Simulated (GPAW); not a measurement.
# PtS (Fm-3m) in GPAW: convergence with plane-wave cutoff (eV)

Aim: find how far plane-wave cutoff (eV) must go before the results for PtS settle, at PBE. This setting moves, with any that are tied to it; all else stays.

All numbers are computed with GPAW 26.7.0; they aren't measurements. Logs are shortened: lines on timing, memory, paths and dates and some standing lists are left out, and cuts for length are marked. The log counts tension as positive stress, the text compression.

### Step 1. The crystal as given

It takes space group Fm-3m (No. 225, cubic). The conventional cell has a = 5.335 Å, b = 5.335 Å, c = 5.335 Å, α = 90.00°, β = 90.00°, γ = 90.00°. Pt (site symmetry m-3m) has 6 S at 2.67 Å as nearest neighbours. S (site symmetry m-3m) is surrounded by 6 Pt at 2.67 Å.

The cell comes from a database or a generator and needn't be the stable form of this composition.

### Step 2. With plane-wave cutoff (eV) 200

run.py

```python
from ase import Atoms
from ase.dft.bandgap import bandgap
from ase.io import write
from ase.units import GPa
from gpaw import GPAW, PW, setup_paths

setup_paths.insert(0, '.')

atoms = Atoms(['Pt', 'S'],
              cell=[[0.0, 2.66755018, 2.66755018],
                    [2.66755018, 0.0, 2.66755018],
                    [2.66755018, 2.66755018, 0.0]],
              scaled_positions=[[0.5, 0.5, 0.5],
                                [0.0, 0.0, 0.0]],
              pbc=True)

calc = GPAW(mode=PW(200),
            xc='PBE',
            kpts={'size': (9, 9, 9), 'gamma': True},
            occupations={'name': 'fermi-dirac', 'width': 0.05},
            setups={'Pt': 'jth', 'S': 'jth'},
            nbands=-11,
            convergence={'density': 1e-05, 'energy': 1e-05},
            maxiter=100,
            txt='gpaw.txt')
atoms.calc = calc
energy = atoms.get_potential_energy()
forces = atoms.get_forces()
stress = atoms.get_stress()
calc.write('gs.gpw')
write('result.traj', atoms)
print(f'Energy: {energy:.6f} eV')
print('Forces (eV/A):')
print(forces.round(4))
print('Stress (GPa):', (stress / GPa).round(3))
print('Fermi level:', round(calc.get_fermi_level(), 4), 'eV')
print(f'Gap: {bandgap(calc)[0]:.4f} eV, direct: {bandgap(calc, direct=True)[0]:.4f} eV')
```

Potentials or basis: JTH PAW 2.0, PBE, pw.

Started as:

```
OMP_NUM_THREADS=1 python run.py
```

Run time: 6.7 s. Hardware: 1 thread of Arm Neoverse V1, shared host; peak memory 0.12 GiB.

What came out:

```yaml
Free_energy: -8.3980 eV
Pressure: -19.8 GPa
Band_gap_on_the_k_mesh: none (metal or under the smearing width)
```

### Step 3. With plane-wave cutoff (eV) 250

run.py, as its differences from that of step 2:

```diff
@@ -16,3 +16,3 @@
 
-calc = GPAW(mode=PW(200),
+calc = GPAW(mode=PW(250),
             xc='PBE',
```

Potentials or basis: JTH PAW 2.0, PBE, pw.

Started as:

```
OMP_NUM_THREADS=1 python run.py
```

Wall time 7.1 s (1 thread of Arm Neoverse V1, shared host); peak memory 0.12 GiB.

What came out:

```
Free energy            : -8.8900 eV
Pressure               : -19.1 GPa
Band gap on the k mesh : none (metal or under the smearing width)
```

### Step 4. With plane-wave cutoff (eV) 300

run.py, as its differences from that of step 3:

```diff
@@ -16,3 +16,3 @@
 
-calc = GPAW(mode=PW(250),
+calc = GPAW(mode=PW(300),
             xc='PBE',
```

Started as:

```
OMP_NUM_THREADS=1 python run.py
```

Run time: 8.3 s. Hardware: 1 thread of Arm Neoverse V1, shared host; peak memory 0.13 GiB.

What came out:

```
Free energy            : -9.3193 eV
Pressure               : -20.3 GPa
Band gap on the k mesh : none (metal or under the smearing width)
```

### Step 5. With plane-wave cutoff (eV) 350

run.py, as its differences from that of step 4:

```diff
@@ -16,3 +16,3 @@
 
-calc = GPAW(mode=PW(300),
+calc = GPAW(mode=PW(350),
             xc='PBE',
```

Started as:

```
OMP_NUM_THREADS=1 python run.py
```

Run time: 13 s. Hardware: 1 thread of Arm Neoverse V1, shared host; peak memory 0.13 GiB.

Results:

* Free energy: -9.5573 eV
* Pressure: -17.7 GPa
* Band gap on the k mesh: none (metal or under the smearing width)

### Step 6. With plane-wave cutoff (eV) 400

run.py, as its differences from that of step 5:

```diff
@@ -16,3 +16,3 @@
 
-calc = GPAW(mode=PW(350),
+calc = GPAW(mode=PW(400),
             xc='PBE',
```

Potentials or basis: JTH PAW 2.0, PBE, pw.

Started as:

```
OMP_NUM_THREADS=1 python run.py
```

It took 14 s on 1 thread of Arm Neoverse V1, shared host; peak memory 0.13 GiB.

Results:

- Free energy: -9.6004 eV
- Pressure: -16.2 GPa
- Band gap on the k mesh: none (metal or under the smearing width)

### Step 7. With plane-wave cutoff (eV) 500

run.py, as its differences from that of step 6:

```diff
@@ -16,3 +16,3 @@
 
-calc = GPAW(mode=PW(400),
+calc = GPAW(mode=PW(500),
             xc='PBE',
```

Started as:

```
OMP_NUM_THREADS=1 python run.py
```

Run time: 13 s. Hardware: 1 thread of Arm Neoverse V1, shared host; peak memory 0.14 GiB.

It converged, with:

```
Free energy            : -9.5942 eV
Pressure               : -16.4 GPa
Band gap on the k mesh : none (metal or under the smearing width)
```

### Step 8. With plane-wave cutoff (eV) 600

run.py, as its differences from that of step 7:

```diff
@@ -16,3 +16,3 @@
 
-calc = GPAW(mode=PW(500),
+calc = GPAW(mode=PW(600),
             xc='PBE',
```

Started as:

```
OMP_NUM_THREADS=1 python run.py
```

It took 24 s on 1 thread of Arm Neoverse V1, shared host; peak memory 0.16 GiB.

The run converged. Its results:

```
Free energy            : -9.6138 eV
Pressure               : -16.5 GPa
Band gap on the k mesh : none (metal or under the smearing width)
```

### Step 9. With plane-wave cutoff (eV) 800

run.py, as its differences from that of step 8:

```diff
@@ -16,3 +16,3 @@
 
-calc = GPAW(mode=PW(600),
+calc = GPAW(mode=PW(800),
             xc='PBE',
```

Potentials or basis: JTH PAW 2.0, PBE, pw.

Started as:

```
OMP_NUM_THREADS=1 python run.py
```

It took 24 s on 1 thread of Arm Neoverse V1, shared host; peak memory 0.17 GiB.

It converged, with:

```yaml
Free_energy: -9.6080 eV
Pressure: -16.2 GPa
Band_gap_on_the_k_mesh: none (metal or under the smearing width)
```

### Step 10. With plane-wave cutoff (eV) 1000

run.py, as its differences from that of step 9:

```diff
@@ -16,3 +16,3 @@
 
-calc = GPAW(mode=PW(800),
+calc = GPAW(mode=PW(1000),
             xc='PBE',
```

Potentials or basis: JTH PAW 2.0, PBE, pw.

Started as:

```
OMP_NUM_THREADS=1 python run.py
```

gpaw.txt:

```text
__  _  _
 | _ |_)|_||  |
 |__||  | ||/\| - 26.7.0

Input parameters:
  mode=PW(ecut=1000.0),
  convergence={'density': 1e-05, 'energy': 1e-05},
  kpts=MonkhorstPack(size=(9, 9, 9), gamma=True),
  maxiter=100,
  nbands=-11,
  occupations=Occupations(name='fermi-dirac', width=0.05),
  setups={'Pt': 'jth', 'S': 'jth'},
  xc=XC(name='PBE')

Diagonalizing LCAO Hamiltonian
Converting LCAO to pw mode

               Pt

       S

Atoms  # Å, Bohr magnetons
|   | symbol |        x |        y |        z |    initial magnetic moments |
|---|--------|----------|----------|----------|-----------------------------|
| 0 |     Pt | 2.667550 | 2.667550 | 2.667550 | ( 0.0000,  0.0000,  0.0000) |
| 1 |      S | 0.000000 | 0.000000 | 0.000000 | ( 0.0000,  0.0000,  0.0000) |

Unit cell  # Å
| periodic |        x |        y |        z |  lengths |    angles |
|----------|----------|----------|----------|----------|-----------|
|      yes | 0.000000 | 2.667550 | 2.667550 | 3.772486 | 60.000000 |
|      yes | 2.667550 | 0.000000 | 2.667550 | 3.772486 | 60.000000 |
|      yes | 2.667550 | 2.667550 | 0.000000 | 3.772486 | 60.000000 |

Number of symmetries: 48
Symmetry operations  # r_c * U_cc + t_c -> r_c
|    | kind |            matrix            |
|----|------|------------------------------|
|  0 |  σ   |  1, 0, 0,  1, 0,-1,  1,-1, 0 |
|  1 |  C2  |  1, 0, 0,  1,-1, 0,  1, 0,-1 |
|  2 |  E   |  1, 0, 0,  0, 1, 0,  0, 0, 1 |
|  3 |  σ   |  1, 0, 0,  0, 0, 1,  0, 1, 0 |
|  4 |  C4  |  1, 0,-1,  1, 0, 0,  1,-1, 0 |
|  5 |  S6  |  1, 0,-1,  1,-1, 0,  1, 0, 0 |
|  6 |  σ   |  1, 0,-1,  0, 1,-1,  0, 0,-1 |
|  7 |  C3  |  1, 0,-1,  0, 0,-1,  0, 1,-1 |
|  8 |  S6  |  1,-1, 0,  1, 0, 0,  1, 0,-1 |
|  9 |  C4  |  1,-1, 0,  1, 0,-1,  1, 0, 0 |
| 10 |  C3  |  1,-1, 0,  0,-1, 1,  0,-1, 0 |
| 11 |  σ   |  1,-1, 0,  0,-1, 0,  0,-1, 1 |
| 12 |  σ   |  0, 1, 0,  1, 0, 0,  0, 0, 1 |
| 13 |  C4  |  0, 1, 0,  0, 1,-1, -1, 1, 0 |
| 14 |  C3  |  0, 1, 0,  0, 0, 1,  1, 0, 0 |
| 15 |  S6  |  0, 1, 0, -1, 1, 0,  0, 1,-1 |
| 16 |  C2  |  0, 1,-1,  1, 0,-1,  0, 0,-1 |
| 17 |  σ   |  0, 1,-1,  0, 1, 0, -1, 1, 0 |
| 18 |  S4  |  0, 1,-1,  0, 0,-1,  1, 0,-1 |
| 19 |  C4  |  0, 1,-1, -1, 1, 0,  0, 1, 0 |
| 20 |  C3  |  0, 0, 1,  1, 0, 0,  0, 1, 0 |
| 21 |  σ   |  0, 0, 1,  0, 1, 0,  1, 0, 0 |
| 22 |  S6  |  0, 0, 1,  0,-1, 1, -1, 0, 1 |
| 23 |  C4  |  0, 0, 1, -1, 0, 1,  0,-1, 1 |
| 24 |  S4  |  0, 0,-1,  1, 0,-1,  0, 1,-1 |
| 25 |  C3  |  0, 0,-1,  0, 1,-1,  1, 0,-1 |
| 26 |  C2  |  0, 0,-1,  0,-1, 0, -1, 0, 0 |
| 27 |  S6  |  0, 0,-1, -1, 0, 0,  0,-1, 0 |
| 28 |  S4  |  0,-1, 1,  1,-1, 0,  0,-1, 0 |
| 29 |  C4  |  0,-1, 1,  0, 0, 1, -1, 0, 1 |
| 30 |  C2  |  0,-1, 1,  0,-1, 0,  1,-1, 0 |
| 31 |  σ   |  0,-1, 1, -1, 0, 1,  0, 0, 1 |
| 32 |  C3  |  0,-1, 0,  1,-1, 0,  0,-1, 1 |
| 33 |  S6  |  0,-1, 0,  0, 0,-1, -1, 0, 0 |
| 34 |  S4  |  0,-1, 0,  0,-1, 1,  1,-1, 0 |
| 35 |  C2  |  0,-1, 0, -1, 0, 0,  0, 0,-1 |
| 36 |  C2  | -1, 1, 0,  0, 1, 0,  0, 1,-1 |
| 37 |  S6  | -1, 1, 0,  0, 1,-1,  0, 1, 0 |
| 38 |  S4  | -1, 1, 0, -1, 0, 1, -1, 0, 0 |
| 39 |  C3  | -1, 1, 0, -1, 0, 0, -1, 0, 1 |
| 40 |  S6  | -1, 0, 1,  0, 0, 1,  0,-1, 1 |
| 41 |  C2  | -1, 0, 1,  0,-1, 1,  0, 0, 1 |
| 42 |  C3  | -1, 0, 1, -1, 1, 0, -1, 0, 0 |
| 43 |  S4  | -1, 0, 1, -1, 0, 0, -1, 1, 0 |
| 44 |  C2  | -1, 0, 0,  0, 0,-1,  0,-1, 0 |
| 45 |  i   | -1, 0, 0,  0,-1, 0,  0, 0,-1 |
| 46 |  σ   | -1, 0, 0, -1, 1, 0, -1, 0, 1 |
| 47 |  C2  | -1, 0, 0, -1, 0, 1, -1, 1, 0 |

BZ-sampling:
  Number of BZ points: 729
  Number of IBZ points: 35

  Monkhorst-Pack size: [9, 9, 9]
  Monkhorst-Pack shift: [0, 0, 0]

K-points  # in reciprocal-cell coordinates
|     |                                coordinates |     weight |
|-----|--------------------------------------------|------------|
|   0 | (  0.00000000,   0.00000000,   0.00000000) | 0.00137174 |
|   1 | (  0.11111111,   0.11111111,   0.00000000) | 0.00823045 |
|   2 | (  0.11111111,   0.11111111,   0.11111111) | 0.01097394 |
|   3 | (  0.22222222,   0.11111111,   0.11111111) | 0.01646091 |
|   4 | (  0.22222222,   0.22222222,   0.00000000) | 0.00823045 |
|   5 | (  0.22222222,   0.22222222,   0.11111111) | 0.03292181 |
|   6 | (  0.22222222,   0.22222222,   0.22222222) | 0.01097394 |
|   7 | (  0.33333333,   0.22222222,   0.11111111) | 0.03292181 |
|   8 | (  0.33333333,   0.22222222,   0.22222222) | 0.03292181 |
|   9 | (  0.33333333,   0.33333333,  -0.33333333) | 0.01646091 |
| ... |                                            |            |
|  34 | (  0.44444444,   0.44444444,   0.44444444) | 0.01097394 |

Plane wave coefficients: 2746
Cutoff: 1000.0 eV

Spin-components: 1 (collinear spins)
Bands:           19
Projectors:      10
Spin-degeneracy: 2
Datatype:        complex128

Parallelization:
  kpt:    1
  domain: 1
  band:   1

Density:
  Valence electrons: 16.0
  Components: 1
  Grid points: [28 28 28]
  Charge: 0.0  # |e|

Potential:
  Grid points: [28 28 28]

species:
  Pt:
    name:    Platinum
    Z:       78.0
    valence: 10
    core:    68
    charge:  0.0  # [|e|]
    compensation charges:
      type: sinc
      rc: 1.19  # [Å]
      lmax: 2
    cutoffs:
      filter: 1.33  # [Å]
      core: 2.95  # [Å]
    projectors
    | kind |    occ | energy [eV] | rcut [Å] |
    |------|--------|-------------|----------|
    |   6s |  1.000 |      -5.659 |    1.332 |
    |    s |        |      37.416 |    1.332 |
    |   6p |  0.000 |      -0.840 |    1.332 |
    |    p |        |      61.226 |    1.332 |
    |   5d |  9.000 |      -6.141 |    1.332 |
    |    d |        |      13.606 |    1.332 |

    Using partial waves for Pt as LCAO basis

  S:
    name:    Sulfur
    Z:       16.0
    valence: 6
    core:    10
    charge:  0.0  # [|e|]
    compensation charges:
      type: sinc
      rc: 0.74  # [Å]
      lmax: 2
    cutoffs:
      filter: 1.01  # [Å]
      core: 1.67  # [Å]
    projectors
    | kind |    occ | energy [eV] | rcut [Å] |
    |------|--------|-------------|----------|
    |   3s |  2.000 |     -17.256 |    1.007 |
    |    s |        |      54.423 |    1.007 |
    |   3p |  4.000 |      -7.009 |    1.007 |
    |    p |        |       6.803 |    1.007 |

    Using partial waves for S as LCAO basis

Reference energy: -511915.874337  # eV

eigensolver:
  PPCG
  Converge bands: occupied
  niter=2

density mixing:
  MSR1-Mixer
  Pratt-step length: 0.05
  Maximum mixing coefficient: 0.75
  Old densities: 10
  SVD Regularization: 0.005
  Good broyden scale: 1.0
  Trust region scale: 1.0
  Backstep threshold: 4.0
  History deletion threshold: 6.0
  Fourier metric: weight=20.0, sigma=0.015

occupation numbers:
  Fermi-Dirac:
    width: 0.0500  # eV

poisson solver:
  ecut: 8000.0  # eV

xc functional:
  name: PBE with 2 nearest neighbor stencil

convergence criteria:
- Maximum integral of absolute [dens]ity change: 1e-05 electrons / valence electron
- Maximum [total energy] change in last 3 cyles: 1e-05 eV / valence electron
- Maximum integral of absolute [eigenst]ate change: 4e-08 eV^2 / valence electron
maximum number of iterations: 100

SCF iterations
|iter     | |      energy | eigst |  dens |
|---------|-|-------------|-------|-------|
|iter:   1| |   -9.735099 | +0.12 |       |
|iter:   2| |   -9.776248 | -0.88 | -1.21 |
|iter:   3| |   -9.634756 | -1.31 | -1.26 |
|iter:   4| |   -9.606926 | -2.34 | -1.66 |
|iter:   5| |   -9.602665 | -3.52 | -1.94 |
|iter:   6| |   -9.602729 | -3.92 | -2.59 |
|iter:   7| |   -9.602738c| -5.07 | -3.23 |
|iter:   8| |   -9.602741c| -6.47 | -3.69 |
|iter:   9| |   -9.602741c| -7.28 | -4.74 |
|iter:  10| |   -9.602741c| -7.90c| -5.28c|

Converged in 10 steps
Energy contributions relative to reference atoms: (reference = -511915.874337)

Energy contributions:
  Kinetic:         -18.268719
  Coulomb:          14.244469
  Zero:             -0.018092
  External:          0.000000
  Xc:               -5.556178
  Entropy:          -0.008441
  Spinorbit:         0.000000
  ----------------------------
  Free energy:      -9.606962
  Extrapolated:     -9.602741

dipole moment: (-21.324525, -21.324525, -21.324525)  # |e|*Ang

Fermi level: 6.175
Eigenvalues  # (at kpt = [0.000, 0.000, 0.000])
| band index |      eig [eV] | occ [0-2] |
|------------|---------------|-----------|
|          0 |        -8.056 |     2.000 |
|          1 |         3.527 |     2.000 |
|          2 |         3.527 |     2.000 |
|          3 |         3.551 |     2.000 |
|          4 |         3.551 |     2.000 |
|          5 |         3.551 |     2.000 |
[... 9 lines left out ...]
|         15 |        19.931 |     0.000 |
|         16 |        19.931 |     0.000 |
|        ... |               |           |
|         18 |        20.595 |     0.000 |

No gap
No difference between direct/indirect transitions

Forces  # eV/Ang
|       x |        y |        z |
|---------|----------|----------|
| 0.00000 |  0.00000 |  0.00000 |  # Pt   0
| 0.00000 | -0.00000 | -0.00000 |  # S    1

Stress tensor  # eV/Ang^3
|        x |        y |        z |
|----------|----------|----------|
| 0.102109 | 0.000000 | 0.000000 |
| 0.000000 | 0.102109 | 0.000000 |
| 0.000000 | 0.000000 | 0.102109 |

# Writing to gs.gpw (mode='')
```

Wall time 41 s (1 thread of Arm Neoverse V1, shared host); peak memory 0.2 GiB.

Results:

```
Free energy            : -9.6070 eV
Pressure               : -16.4 GPa
Band gap on the k mesh : none (metal or under the smearing width)
```

### Step 11. Result

```
plane-wave cutoff (eV)  energy less the tightest run, at zero smearing (meV/atom)  pressure (GPa)  SCF cycles  CPU time (s)  peak memory (GiB)
                   200                                                     604.29          -19.78           9           6.7               0.12
                   250                                                     358.30          -19.07           9           7.1               0.12
                   300                                                     143.79          -20.33          10           8.3               0.13
                   350                                                      24.80          -17.71          10            13               0.13
                   400                                                       3.28          -16.21          10            14               0.13
                   500                                                       6.36          -16.44          10            13               0.14
                   600                                                      -3.42          -16.52          10            24               0.16
                   800                                                      -0.52          -16.24          10            24               0.17
                  1000                                                       0.00          -16.36          10            40                0.2
```

Against the tightest run, the energy stays within 1 meV/atom from 800 on. Not settled before the last step: the pressure (to 0.1 GPa). The tightest run that finished is the yardstick and may itself not be fully converged.

Caveats: the program truncates these outside data sets; so large a pressure means that the cell lies far from this level's equilibrium, or that cutoff or potentials fall short.
